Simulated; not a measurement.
## Polymorphs of BeCd₂Se₃

Computed with DFT PBE, scalar-relativistic, plane waves, PAW. All cells share a 420 eV cutoff and Γ-centred k meshes spaced at most about 0.3 Å⁻¹ (about 0.25 or finer for metals, 2π included). No spin polarisation.

Energies over the elements count from the elements' standard structures at the same level, with no fitted energy shifts.

These are static total energies at zero pressure. Larger cells and other orderings weren't all tried, so the list isn't exhaustive. No dispersion correction is applied, so the spacing and binding between layers, chains or molecules are poorly described (P-4m2 at 27.3 Å³/atom), and this can change margins and order among such cells. The zero gap of P-4m2 at 27.3 Å³/atom, P6/mmm may come from the functional, which often closes small gaps. The reference form of Se is held partly by dispersion forces, which this level lacks.

Invented guesses were relaxed alike, and ends that match in structure were merged. ΔE counts from the first row. Coordination counts Se atoms around Be and Cd (those within 1.25 times the shortest such distance or 1.15 times the sum of covalent radii; a plus sign parts nearer from farther groups; the shortest distance is added where it is long for a bond; a slash parts the counts of unlike sites). The ends were matched against large subsets of the Crystallography Open Database and the Materials Project, so a missing match doesn't prove that a structure is unreported.

| # | reached from | type and space group | atoms | Å³/atom | coordination | ΔE (meV/atom) | gap on mesh (eV) | in databases |
| --- | --- | --- | --- | --- | --- | --- | --- | --- |
| 1 | random cell | P4mm (No. 99) | 6 | 22.4 | Be 1+4, Cd 4/8 from 3.1 Å | 0 | 0.00 | no match |
| 2 | Ti2CuSb3 type (P-4m2) | P-4m2 (No. 115) | 6 | 27.3 | Be 4 from 2.6 Å, Cd 5 | 44 | 0.00 | no match |
| 3 | Li3MnAs2 type (P-4m2) | P-4m2 (No. 115) | 6 | 23.9 | Be 2 from 2.6 Å, Cd 6 | 310 | 0.00 | no match |
| 4 | Li3LaSb2 type (P-3m1) | P-3m1 (No. 164) | 6 | 21.2 | Be 6+2 from 3.7 Å, Cd 3 | 412 | 0.00 | no match |
| 5 | GdB2Ru3 type (P6/mmm) | P6/mmm (No. 191) | 6 | 27.3 | Be 12 from 4.0 Å, Cd 6 | 686 | 0.00 | no match |

The lowest: Space group P4mm (No. 99), tetragonal, a = 4.471 Å, c = 6.735 Å. Be is surrounded by 1 Se at 2.18 Å, 4 Se at 2.41 Å and 4 Cd at 3.42 Å; Cd on its first site is surrounded by 1 Cd at 2.77 Å and 4 Se at 2.84 Å; Cd on its second site is surrounded by 1 Cd at 2.77 Å, 8 Se at 3.14–3.28 Å and 4 Be at 3.42 Å; around Se on a site of symmetry 4mm lie 1 Be at 2.18 Å and 4 Cd at 3.28 Å; around Se on a site of symmetry 2mm lie 2 Be at 2.41 Å, 2 Cd at 2.84 Å, 2 Cd at 3.14 Å and 4 Se at 3.16 Å. Its energy over the elements is −0.13 eV/atom. It lies below the elements, which doesn't yet make it stable against other compounds or structures. An observed structure of this formula, if there is one, may be missing.

```cif
data_structure
_symmetry_space_group_name_H-M 'P 1'
_symmetry_Int_Tables_number 1
_cell_length_a 4.4710
_cell_length_b 4.4710
_cell_length_c 6.7348
_cell_angle_alpha 90.000
_cell_angle_beta 90.000
_cell_angle_gamma 90.000
_cell_volume 134.63
loop_
_atom_site_label
_atom_site_type_symbol
_atom_site_fract_x
_atom_site_fract_y
_atom_site_fract_z
_atom_site_occupancy
Be1 Be 0.00000 0.00000 0.63223 1
Cd1 Cd 0.50000 0.50000 0.02887 1
Cd2 Cd 0.50000 0.50000 0.43981 1
Se1 Se 0.00000 0.00000 0.30817 1
Se2 Se 0.50000 0.00000 0.76786 1
Se3 Se 0.00000 0.50000 0.76786 1
```

The second: Space group P-4m2 (No. 115), tetragonal, a = 3.705 Å, c = 11.930 Å. Be has 4 Se at 2.62 Å; Cd is surrounded by 5 Se at 2.72–2.87 Å; Se on a site of symmetry 2mm has 5 Cd at 2.72–2.87 Å; Se on a site of symmetry -4m2 is surrounded by 4 Be at 2.62 Å. Counting Se atoms around Be and Cd, the first has Be 1+4, Cd 4/8 from 3.1 Å and the second has Be 4 from 2.6 Å, Cd 5. Cells relaxed within their symmetry can be saddle points.

```xyz
6
Lattice="3.7049 0.0000 0.0000 0.0000 3.7049 0.0000 0.0000 0.0000 11.9298" Properties=species:S:1:pos:R:3 pbc="T T T"
Be    0.0000    0.0000    0.0000
Cd    1.8525    0.0000    4.8948
Cd    0.0000    1.8525    7.0350
Se    1.8525    0.0000    7.7601
Se    0.0000    1.8525    4.1697
Se    1.8525    1.8525    0.0000
```

Some candidate types were left out of the draw beforehand, so a known form may be missing.
